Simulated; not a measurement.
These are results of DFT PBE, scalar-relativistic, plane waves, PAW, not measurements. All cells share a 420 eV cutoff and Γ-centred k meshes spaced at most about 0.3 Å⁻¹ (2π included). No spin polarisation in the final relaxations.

These are static total energies at zero pressure.

Two relaxed structures of LiCl:

A.

```
CELL_PARAMETERS angstrom
6.78227 0.00000 0.00000
0.00000 6.78227 0.00000
0.00000 0.00000 6.78227
ATOMIC_POSITIONS crystal
Li 0.75000 0.50000 0.00000
Li 0.50000 0.00000 0.75000
Li 0.00000 0.75000 0.50000
Li 0.00000 0.25000 0.50000
Li 0.25000 0.50000 0.00000
Li 0.50000 0.00000 0.25000
Cl 0.50000 0.75000 0.00000
Cl 0.75000 0.00000 0.50000
Cl 0.00000 0.50000 0.75000
Cl 0.25000 0.00000 0.50000
Cl 0.00000 0.50000 0.25000
Cl 0.50000 0.25000 0.00000
```

B.

```
CELL_PARAMETERS angstrom
3.76931 0.00000 0.00000
-1.88465 3.26432 0.00000
0.00000 0.00000 9.25195
ATOMIC_POSITIONS crystal
Li 0.00000 0.50000 0.33333
Li 0.50000 0.00000 0.00000
Li 0.50000 0.50000 0.66667
Cl 0.50000 0.50000 0.16667
Cl 0.00000 0.50000 0.83333
Cl 0.50000 0.00000 0.50000
```

Question: Which would you expect to be lower, and how large is the difference?

Answer: A is lower, by 27 meV/atom. A has space group Pm-3n (No. 223), 26.0 Å³/atom and a gap of 5.36 eV on its mesh; B has space group P6_422 (No. 181), 19.0 Å³/atom and a gap of 5.70 eV. The lower one is the more open, so pressure narrows the difference. In A, Li is surrounded by 4 Cl at 2.40 Å; Cl has 4 Li at 2.40 Å. In B, Li has 4 Cl at 2.44 Å; around Cl lie 4 Li at 2.44 Å. Both come from invented guesses. The part of the Crystallography Open Database at hand lists LiCl in space group No. 225, which no cell shown has.

Kohn–Sham gaps at this level usually fall short of measured ones. Cells relaxed within their symmetry can be saddle points.

Time and hardware: of two of the runs behind this (PBE cell relaxation; inputs of 6 to 12 atoms), the shorter took 5.8 s of wall time and the longer 9.9 s, on one thread of AMD EPYC 9R45 (Zen 5). Launch command: `dft run input.yaml --threads 1 --pin off --max-ram 2560MiB --backend cpu --events-out ev --progress --plain --runs-dir out`. The hosts were shared with other jobs. The program was a development build.
